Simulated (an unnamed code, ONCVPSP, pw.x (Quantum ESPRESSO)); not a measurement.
# From atom to crystal: ONCV potential for N (Z = 7)

ONCVPSP 4.0.1.1 (patched build) input, shortened (lines: element, Z, core and valence counts, functional; n l f; lmax; l rc ep ncon nbas qcut; lloc lpopt rc5 dvloc0; l nproj debl; icmod fcfact rcfact), PBE, scalar-relativistic:

```
  N 7.00    1    2        4      upf
    1    0    2.00
    2    0    2.00
    2    1    3.00
    1
    0    1.05    0.00    4    8    7.80
    1    2.05    0.00    4    7    6.80
    0    5    1.05    0.00
    0    0    3.20
    1    2    2.40
    3    6.00    1.35
```

Atomic tests: cutoffs needed: 26 Ha and 50 Ha (the cutoffs (Ha) at which the residual kinetic energy of the hardest occupied pseudo-wave falls to 1 and 0.1 mHa per electron); ghost test: no bound ghost flagged; no localised positive-energy state flagged; largest excitation error: +1913 meV (all-electron minus pseudo) for 2s2 2p0, out of 4 test configurations.

Crystal test: sc N in pw.x 7.5, no spin, 17³ k-points, Fermi–Dirac smearing 0.01 Ry, cutoffs 115/460 Ry. The reference is all-electron LAPW (unnamed code) with the same functional, mesh and smearing; V0 and B0 come from Birch–Murnaghan fits to the pressures at five volumes. Errors are pseudo minus all-electron; Δ is the rms difference of the E(V) curves that follow from these fits, minima aligned, over ±6 % about the mean V0. Mesh and smearing are coarse, so the numbers serve the comparison and aren't converged zero-temperature values; the lattice is a test structure that the element need not adopt. Spin polarisation is left out.

All-electron: a0 = 1.866 Å (V0 = 6.50 Å³/atom), B0 = 181.9 GPa.

How far does the potential miss the all-electron equation of state?

mean pressure error (GPa): +0.37; a0 (Å): 1.867; a0 error (%): +0.05; B0 error (%): -3.2; Δ (meV/atom): 0.4. The largest radius (2.05 bohr) exceeds half the bond length (1.78 bohr), so the spheres overlap, which is one possible source of error among others.

| V (Å³/atom) | P all-electron (GPa) | P pseudo (GPa) |
| --- | --- | --- |
| 6.337 | 4.71 | 4.84 |
| 6.503 | -0.18 | 0.11 |
| 6.670 | -4.61 | -4.21 |
| 6.837 | -8.71 | -8.23 |
| 7.003 | -12.52 | -11.98 |

At the middle volume, how do free energy and pressure move when the wave cutoff is lowered (ecutrho kept at four times it)?

```tsv
cutoff (Ry)	shift of F (meV/atom)	shift of P (GPa)
52	+43.0	-6.26
69	+4.3	-0.12
92	+2.1	-0.18
```

The run at the middle volume (165 k-points, 7 iterations) took about 16 s on one core of a shared host (Neoverse-N1, 64 threads, 124 GiB, load 57).
